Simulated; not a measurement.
An input:

```yaml
crystal:
  lattice:
    - [2.7218595347, 0.0, 0.0]
    - [0.0, 2.7218595347, 0.0]
    - [0.0, 0.0, 2.7218595347]
  atoms:
    - { symbol: Ga, position: [0.0, 0.0, 0.0] }
hamiltonian:
  xc: pbe
  pseudopotentials:
    kind: paw
    paw:
      Ga: "pseudopotentials/Ga.paw"
basis:
  ecutwfc: 420
  fft_grid_basis: typed
kpoints:
  mp_grid: { grid: [19, 19, 19], shift: [0, 0, 0] }
magnetization:
  spin_polarized: false
scf:
  occupations: { method: fermi_dirac, width: 0.1 }
```

Terminal output

```
Engine: dft, x86_64-unknown-linux-gnu
Pseudopotentials: kind: paw
Pseudopotential: Ga, paw, valence charge 13, recommended cutoff 420 eV (normal) 
Functional definition: PBE
  parameter kappa = 0.804
  parameter beta = 0.06672455060314922
  exchange = pbe_x(kappa = kappa, mu = beta*pi^2/3)
  correlation = pbe_c(beta = beta)
Crystal: 1 atoms, lattice volume = 20.165 Å³
Basis set: ecut = 420 eV, 389 PW (Γ)
Bands: 11, of which v1, the nominal top of the filled ones, is band 7 counted from 1 (6 counted from 0)
Symmetry: 48 space group operations
Space group: Pm-3m (ITA 221), of the structure as read, at distance tolerance 2.7e-5 Å
k-points: 220 of 6859
Non-local potential: Ga, projectors of the file, l = 0: 2, l = 1: 2, l = 2: 3, l = 3: 1
PAW form: soft (Blöchl's): semilocal exchange-correlation on the pseudo side does not see the compensation charge
PAW one-centre angular grid: Ga, 590 points (default); XC on 64 Gauss nodes
Initial density: superposition of atomic densities (neutral atoms: chi_scale 0, normalization atom), corrected by the library's trained network
Initial wavefunctions: pseudopotential atomic-orbital guess
Functional: x = pbe(κ = 0.804, μ = 0.2195149727645171), c = pbe(β = 0.06672455060314922)
SCF iter   1: F=—  HF=-3782.944920 eV  |F-HF|=—  |Δ(HF+E_count)|=         —  Δρ=8.35e-4  dr2=1.12e-4  ethr=1.77e-3  ⟨swp⟩=5.1  Hψ=14332  notcnv=0
SCF iter   2: F=—  HF=-3782.944752 eV  |F-HF|=—  |Δ(HF+E_count)|=   1.68e-4  Δρ=4.90e-4  dr2=1.28e-5  ethr=8.61e-7  ⟨swp⟩=2.0  Hψ=5362  notcnv=0
SCF iter   3: F=—  HF=-3782.944754 eV  |F-HF|=—  |Δ(HF+E_count)|=   2.01e-6  Δρ=2.63e-4  dr2=4.40e-6  ethr=9.87e-8  ⟨swp⟩=2.0  Hψ=3486  notcnv=0
SCF iter   4: F=—  HF=-3782.944764 eV  |F-HF|=—  |Δ(HF+E_count)|=   9.97e-6  Δρ=3.42e-5  dr2=1.45e-7  ethr=3.39e-8  ⟨swp⟩=2.0  Hψ=3808  notcnv=0
iter 5 did not close the SCF: its close was put off for the readings that it lacked (scf_convergence_deferred on its scf_iter line)
SCF iter   5: F=-3782.944764 eV  HF=-3782.944764 eV  |F-HF|=7.94e-10  |Δ(HF+E_count)|=   7.45e-8  Δρ=2.49e-6  dr2=4.05e-10  ethr=1.12e-9  ⟨swp⟩=2.0  Hψ=3808  notcnv=0
SCF iter   6: F=-3782.944764 eV  HF=-3782.944764 eV  |F-HF|=1.02e-10  |Δ(HF+E_count)|=  7.04e-10  Δρ=8.26e-7  dr2=6.56e-11  ethr=3.12e-12  ⟨swp⟩=1.1  Hψ=7109  notcnv=0
SCF 1 converged in 6 iterations: F = -3782.944764 eV  dr2 = 6.56e-11
SCF converged after 6 iterations
Free energy (F): -3782.944764 eV
Harris-Foulkes:  -3782.944764 eV  (|F-HF|=1.02e-10)
Internal energy: -3782.928816 eV  (E = F + TS)
E sigma→0 (E₀):  -3782.936790 eV
Entropy (-TS):   -0.015948 eV (-15.948 meV/atom)
Fermi energy:    8.601244 eV
--- Per-component energies (eV) ---
  E_band       = -48.258091
  E_kinetic    = 114.593489
  E_local      = -1871.476955  (includes V_loc(G=0)·N_el)
  E_nonlocal   = 421.937851
  E_hartree    = 875.002254
  E_xc         = -69.262081
  E_vxc        = -57.994668  (∫ρ·V_xc dr)
  E_paw        = -1985.348277  (= ΣΔE_a)
  E_vpaw       = -405.322677  (= ΣTr[D̂ρ^β])
  E_aug_tail   = -0.000101  (compensation charges beyond the density's cutoff)
  E_ewald      = -1268.374996
  E_smearing   = -0.015948  (= −TS)
  E_closure    = 0.000000  (closes the sum)
  Σ components = -3782.944764   (vs F -3782.944764, Δ=0.00e0)
```

Time and hardware: the run behind this took 4 s (wall time) on one thread (processor not recorded). The program was a development build.
